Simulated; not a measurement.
The elements of this relaxed trial crystal are hidden behind letters.

```
lattice vectors (Å)
   3.3770    0.0000    0.0000
   0.0000    3.3770    0.0000
   0.0000    0.0000    4.8390
fractional positions
X 0.5000 0.5000 0.5000
Z 0.0000 0.0000 0.0000
Q 0.0000 0.5000 0.7794
Q 0.5000 0.0000 0.2206
```

Computed with DFT PBE, scalar-relativistic, plane waves, PAW. Settings of the last relaxation (4-atom cell): 420 eV, 10×10×8 k points, Gaussian smearing of 0.01 eV, no spin polarisation.

- Space group: P-4m2 (No. 115)
- Conventional cell: a = 3.377 Å, c = 4.839 Å
- Volume per atom: 13.80 Å³
- Density: 6.40 g/cm³
- Energy over the elements: −0.107 eV/atom
- Gap on the 10×10×8 mesh of the 4-atom cell: 0.19 eV

Energies are uncorrected and count from the elements' standard states at the same level.

Question: X is a p-block element of period 5, Z is a p-block element of period 4 and Q is a p-block element of period 2. Which elements are they?

Answer: X = In, Z = Ga, Q = N, so the formula is InGaN2. Density times volume gives a mean mass of 6.40 × 13.80/1.6605 = 53.2 u per atom, and this set has 53.1 u. Around In lie 4 N at 2.16 Å; Ga is surrounded by 4 N at 2.00 Å; N has 2 Ga at 2.00 Å and 2 In at 2.16 Å. Other sets within the hints have nearly the same mass, so mass alone doesn't settle it; this one was computed.

Kohn–Sham gaps at this level usually fall short of measured ones. A structure relaxed within its symmetry needn't be a true minimum.

Wall-clock times with 4 atoms in the input, where recorded: PBE single point (2 runs), 3.9 to 18 s each; PBE cell relaxation (2 runs), 28 to 81 s each. They ran on one thread of Arm Neoverse V1. Launch command: `dft run input.yaml --threads 1 --pin off --max-ram 2560MiB --backend cpu --events-out ev --progress --plain --runs-dir out`. This isn't a like-for-like benchmark. The hosts were shared, and the program was a development build.
